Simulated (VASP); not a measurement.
# TiC in VASP: single point with LDA

Aim: the single point of TiC with LDA.

All numbers are computed with VASP 6.6.1; they aren't measurements. Logs are shortened: lines on timing, memory, paths and dates and some standing lists are left out, and cuts for length are marked.

## Step 1: The structure

The cell holds a slab with vacuum, 8 atoms: a = 3.013 Å, b = 3.013 Å, c = 25.649 Å, α = 90.00°, β = 90.00°, γ = 90.00°.

The cell was built by a generator and needn't be a form met in nature.

## Step 2: Single point, LDA

The input, INCAR:

```
ALGO = Fast
DIPOL = 0.5 0.5 0.357
EDIFF = 1E-6
ENCUT = 520
IDIPOL = 3
ISIF = 2
ISMEAR = 1
LASPH = True
LCHARG = True
LDIPOL = True
LELF = True
LREAL = False
LVACPOTAV = True
LVHAR = True
LWAVE = False
NBANDS = 42
NELM = 100
PREC = Accurate
SIGMA = 0.1
```

The input, KPOINTS:

```
k-points
0
Gamma
  12 12 1
```

The input, POSCAR:

```
TiC
1.0
    3.0128266377      0.0000000000      0.0000000000
    0.0000000000      3.0128266377      0.0000000000
    0.0000000000      0.0000000000     25.6492737332
Ti C
4 4
Direct
    0.0000000000      0.0000000000      0.2339247521
    0.5000000000      0.5000000000      0.3164200839
    0.0000000000      0.0000000000      0.3982395591
    0.5000000000      0.5000000000      0.4791057019
    0.5000000000      0.5000000000      0.2339247521
    0.0000000000      0.0000000000      0.3144917324
    0.5000000000      0.5000000000      0.3984505296
    0.0000000000      0.0000000000      0.4821717145
```

Potentials or basis: VASP PAW LDA potentials, release 64 (Ti_sv, C).

Command:

```
$ cat potpaw_LDA.64/Ti_sv/POTCAR potpaw_LDA.64/C/POTCAR > POTCAR
$ mpirun -np 1 vasp_std > vasp.out
```

OUTCAR:

```text
EDIFF = 1E-6
   ENCUT = 520
   ISIF = 2
   ISMEAR = 1
   LASPH = True
   LREAL = False
   NELM = 100
   PREC = Accurate

 ion  position               nearest neighbor table
   1  0.000  0.000  0.234-   6 2.07   5 2.13   5 2.13   5 2.13   5 2.13
   2  0.500  0.500  0.316-   7 2.10   5 2.12   6 2.13   6 2.13   6 2.13   6 2.13
   3  0.000  0.000  0.398-   7 2.13   7 2.13   7 2.13   7 2.13   6 2.15   8 2.15
   4  0.500  0.500  0.479-   7 2.07   8 2.13   8 2.13   8 2.13   8 2.13
   5  0.500  0.500  0.234-   2 2.12   1 2.13   1 2.13   1 2.13   1 2.13
   6  0.000  0.000  0.314-   1 2.07   2 2.13   2 2.13   2 2.13   2 2.13   3 2.15
   7  0.500  0.500  0.398-   4 2.07   2 2.10   3 2.13   3 2.13   3 2.13   3 2.13
   8  0.000  0.000  0.482-   4 2.13   4 2.13   4 2.13   4 2.13   3 2.15

  LATTYP: Found a simple tetragonal cell.
 ALAT       =     3.0128266377
 C/A-ratio  =     8.5133586554

  Lattice vectors:

 A1 = (   3.0128266377,   0.0000000000,   0.0000000000)
 A2 = (   0.0000000000,   3.0128266377,   0.0000000000)
 A3 = (   0.0000000000,   0.0000000000,  25.6492737332)

Analysis of symmetry for initial positions (statically):
=====================================================================
 Subroutine PRICEL returns:
 Original cell was already a primitive cell.

 Routine SETGRP: Setting up the symmetry group for a
 simple tetragonal supercell.

 Subroutine GETGRP returns: Found  8 space group operations
 (whereof  8 operations were pure point group operations)
 out of a pool of 16 trial point group operations.

The static configuration has the point symmetry C_4v.

Analysis of symmetry for dynamics (positions and initial velocities):
=====================================================================
 Subroutine PRICEL returns:
 Original cell was already a primitive cell.

 Routine SETGRP: Setting up the symmetry group for a
 simple tetragonal supercell.

 Subroutine GETGRP returns: Found  8 space group operations
 (whereof  8 operations were pure point group operations)
 out of a pool of 16 trial point group operations.

The dynamic configuration has the point symmetry C_4v.

 Subroutine INISYM returns: Found  8 space group operations
 (whereof  8 operations are pure point group operations),
 and found     1 'primitive' translations

----------------------------------------------------------------------------------------

                                     Primitive cell

  volume of cell :     232.8216

  direct lattice vectors                    reciprocal lattice vectors
     3.012826638  0.000000000  0.000000000     0.331914219  0.000000000  0.000000000
     0.000000000  3.012826638  0.000000000     0.000000000  0.331914219  0.000000000
     0.000000000  0.000000000 25.649273733     0.000000000  0.000000000  0.038987459

  length of vectors
     3.012826638  3.012826638 25.649273733     0.331914219  0.331914219  0.038987459

  position of ions in fractional coordinates (direct lattice)
     0.000000000  0.000000000  0.233924752
     0.500000000  0.500000000  0.316420084
     0.000000000  0.000000000  0.398239559
     0.500000000  0.500000000  0.479105702
     0.500000000  0.500000000  0.233924752
     0.000000000  0.000000000  0.314491732
     0.500000000  0.500000000  0.398450530
     0.000000000  0.000000000  0.482171714

  ion indices of the primitive-cell ions
   primitive index   ion index
                 1           1
                 2           2
                 3           3
                 4           4
                 5           5
                 6           6
                 7           7
                 8           8

----------------------------------------------------------------------------------------

 KPOINTS: k-points

Automatic generation of k-mesh.
 Grid dimensions read from file:
 generate k-points for:   12   12    1

 Generating k-lattice:

  Cartesian coordinates                     Fractional coordinates (reciprocal lattice)
     0.027659518  0.000000000  0.000000000     0.083333333  0.000000000  0.000000000
     0.000000000  0.027659518  0.000000000     0.000000000  0.083333333  0.000000000
     0.000000000  0.000000000  0.038987459     0.000000000  0.000000000  1.000000000

  Length of vectors
     0.027659518  0.027659518  0.038987459

  Shift w.r.t. Gamma in fractional coordinates (k-lattice)
     0.000000000  0.000000000  0.000000000

 Subroutine IBZKPT returns following result:
 ===========================================

 Found     28 irreducible k-points:

 Following reciprocal coordinates:
            Coordinates               Weight
  0.000000  0.000000  0.000000      1.000000
  0.083333  0.000000  0.000000      4.000000
  0.166667  0.000000  0.000000      4.000000
  0.250000  0.000000  0.000000      4.000000
  0.333333  0.000000  0.000000      4.000000
  0.416667  0.000000  0.000000      4.000000
[... 16 lines left out ...]
  0.333333  0.333333  0.000000      4.000000
  0.416667  0.333333  0.000000      8.000000
 [... further k-points ...]
   k-points           NKPTS =     28   k-points in BZ     NKDIM =     28   number of bands    NBANDS=     42
   number of dos      NEDOS =    301   number of ions     NIONS =      8
   total plane-waves  NPLWV = 110592
   dimension x,y,z NGX =    24 NGY =   24 NGZ =  192
   dimension x,y,z NGXF=    48 NGYF=   48 NGZF=  384
   ions per type =               4   4
   NGX,Y,Z   is equivalent  to a cutoff of  13.24, 13.24, 12.44 a.u.
   NGXF,Y,Z  is equivalent  to a cutoff of  26.49, 26.49, 24.89 a.u.
 SYSTEM =  unknown system
   PREC   = accura    normal or accurate (medium, high low for compatibility)
   ISTART =      0    job   : 0-new  1-cont  2-samecut
   ICHARG =      2    charge: 1-file 2-atom 10-const
   ISPIN  =      1    spin polarized calculation?
   LNONCOLLINEAR =      F non collinear calculations
   LSORBIT =      F    spin-orbit coupling
   LASPH  =      T    aspherical Exc in radial PAW
   ENCUT  =  520.0 eV  38.22 Ry    6.18 a.u.   5.60  5.60 47.69*2*pi/ulx,y,z
   NELM   =    100;   NELMIN=  2; NELMDL= -5     # of ELM steps
   EDIFF  = 0.1E-05   stopping-criterion for ELM
   LREAL  =      F    real-space projection
   EDIFFG = 0.1E-04   stopping-criterion for IOM
   NSW    =      0    number of steps for IOM
   IBRION =     -1    ionic relax: 0-MD 1-quasi-New 2-CG
   NFREE  =      0    steps in history (QN), initial steepest desc. (CG)
   ISIF   =      2    stress and relaxation
   ISYM   =      2    0-nonsym 1-usesym 2-fastsym
   POTIM  = 0.5000    time-step for ionic-motion
   TEBEG  =    0.0;   TEEND  =   0.0 temperature during run
   PSTRESS=    0.0 pullay stress
   NELECT =      64.0000    total number of electrons
   NUPDOWN=      -1.0000    fix difference up-down
   EMIN   =  10.00;   EMAX   =-10.00  energy-range for DOS
   EFERMI =   0.00;   METHOD = LEGACY
   ISMEAR =     1;   SIGMA  =   0.10  broadening in eV -4-tet -1-fermi 0-gaus
   EFERMI_NEDOS =   21; number of points for ismear=-14 and -15
   IALGO  =     68    algorithm
   IMIX   =      4    mixing-type and parameters
     AMIX     =   0.40;   BMIX     =  1.00
     AMIX_MAG =   1.60;   BMIX_MAG =  1.00
  volume/ion in A,a.u.               =      29.10       196.39
  Fermi-wavevector in a.u.,A,eV,Ry     =   1.064454  2.011527 15.416259  1.133063
  Thomas-Fermi vector in A             =   2.199973
   LORBIT       =      0    0 simple, 1 ext, 2 COOP (PROOUT), +10 PAW based schemes
   GGA     = CA    functional components
   LHFCALC =     F    Hartree Fock is set to
   AEXX    =    0.0000 exact exchange contribution
   IVDW    =     0    specifies the selected vdW correction
   LEPSILON=     F    determine dielectric tensor
   LRPA    =     F    only Hartree local field effects (RPA)
 non-spin polarized calculation
 RMM-DIIS sequential band-by-band and
 Methfessel and Paxton  Order N= 1 SIGMA  =   0.10
  energy-cutoff  :      520.00
  volume of cell :      232.82
 maximum number of plane-waves:      6320
 NGX is ok and might be reduce to    24
   NGX = 11   NGY = 11   NGZ = 95

 dipolmoment           0.000000      0.000000     -0.002834 electrons x Angstroem

 number of electron      63.9999995 magnetization

 dipolmoment           0.000000      0.000000      0.008609 electrons x Angstroem

 Free energy of the ion-electron system (eV)
  ---------------------------------------------------
  ext. energy  EPLUGINS =         0.00000000
  ---------------------------------------------------
  free energy    TOTEN  =       -79.72108834 eV

  energy without entropy =      -79.72160018  energy(sigma->0) =      -79.72125895

 E-fermi :   0.2350     XC(G=0):  -5.1325

 val. band max:        0.2166198784   @ k =   0.0000   0.0000   0.0000
 cond. band min:       0.2761427761   @ k =   0.4167   0.3333   0.0000
 fundamental gap:      0.0595228977
 Fermi energy:         0.2350377737

 k-point     1 :       0.0000    0.0000    0.0000
  band No.  band energies     occupation
      1     -55.4897      2.00000
      2     -55.4215      2.00000
      3     -55.3689      2.00000
      4     -55.3503      2.00000
      5     -32.4074      2.00000
      6     -32.3188      2.00000
[... 34 lines left out ...]
     41       2.5704      0.00000
     42       3.3476      0.00000

 k-point     2 :       0.0833    0.0000    0.0000
  band No.  band energies     occupation
      1     -55.4860      2.00000
      2     -55.4186      2.00000
      3     -55.3674      2.00000
      4     -55.3499      2.00000
      5     -32.3993      2.00000
      6     -32.3228      2.00000
[... 979 lines left out ...]
     41       3.9813      0.00000
     42       4.3580      0.00000

 k-point    24 :       0.4167    0.3333    0.0000
  band No.  band energies     occupation
      1     -55.4081      2.00000
      2     -55.3463      2.00000
      3     -55.3374      2.00000
      4     -55.3244      2.00000
      5     -32.3666      2.00000
      6     -32.3326      2.00000
[... 34 lines left out ...]
     41       4.0139      0.00000
     42       4.2117      0.00000

 [... further k-points ...]

------------------------ aborting loop because EDIFF is reached ----------------------------------------

  FORCE on cell =-STRESS in cart. coord.  units (eV):
  Direction    XX          YY          ZZ          XY          YZ          ZX
  --------------------------------------------------------------------------------------
  -------------------------------------------------------------------------------------
  Total       -3.7307504     -3.7307504      0.1048627      0.0000000     -0.0000000      0.0000000
  in kB      -25.6734021    -25.6734021      0.7216198      0.0000000     -0.0000000      0.0000000
  external PRESSURE =     -16.8750615 kB  Pullay stress =       0.0000000 kB

 VOLUME and BASIS-vectors are now :
 -----------------------------------------------------------------------------
  energy-cutoff  :      520.00
  volume of cell :      232.82
      direct lattice vectors                 reciprocal lattice vectors
     3.012826638  0.000000000  0.000000000     0.331914219  0.000000000  0.000000000
     0.000000000  3.012826638  0.000000000     0.000000000  0.331914219  0.000000000
     0.000000000  0.000000000 25.649273733     0.000000000  0.000000000  0.038987459

 POSITION                                       TOTAL-FORCE (eV/Angst)
 -----------------------------------------------------------------------------------
      0.00000      0.00000      6.00000         0.000000     -0.000000      1.056511
      1.50641      1.50641      8.11595         0.000000     -0.000000     -0.258725
      0.00000      0.00000     10.21456         0.000000      0.000000     -0.233976
      1.50641      1.50641     12.28871         0.000000     -0.000000     -0.287733
      1.50641      1.50641      6.00000         0.000000      0.000000     -1.114436
      0.00000      0.00000      8.06648         0.000000     -0.000000      0.320863
      1.50641      1.50641     10.21997         0.000000     -0.000000      0.208981
      0.00000      0.00000     12.36735         0.000000     -0.000000      0.308515
 -----------------------------------------------------------------------------------
    total drift:                                0.000000     -0.000000      0.000002

  FREE ENERGIE OF THE ION-ELECTRON SYSTEM (eV)
  ---------------------------------------------------
  free  energy   TOTEN  =       -79.7210883358 eV

  energy  without entropy=      -79.7216001791  energy(sigma->0) =      -79.72125895

 vacuum level on the upper side and lower side of the slab         4.858         4.687
```

Run time: 17 min. Hardware: 1 thread of Intel Xeon Platinum 8488C (Sapphire Rapids), shared host; peak memory 0.36 GiB.

Results:

```
Free energy                     : -79.7211 eV
Largest force                   : 1.114 eV/Å
Band gap on the k mesh          : none (metal or under the smearing width)
Work function of the upper face : 4.62 eV
Work function of the lower face : 4.45 eV
```

Forces in eV/Å, atoms in the order of the input:
```
Ti   0.000  0.000  1.057
Ti   0.000  0.000 -0.259
Ti   0.000  0.000 -0.234
Ti   0.000  0.000 -0.288
C    0.000  0.000 -1.114
C    0.000  0.000  0.321
C    0.000  0.000  0.209
C    0.000  0.000  0.309
```

Levels at points of the mesh, in eV from the Fermi level:
```
           k point  band 30  band 31  band 32  band 33  band 34  band 35
(0.00, 0.00, 0.00)    -0.15    -0.02     0.35     0.35     0.56     1.38
(0.50, 0.00, 0.00)    -2.30    -2.30    -2.29     2.34     2.38     2.44
(0.50, 0.50, 0.00)    -0.81    -0.32    -0.32     0.07     0.09     1.80
```
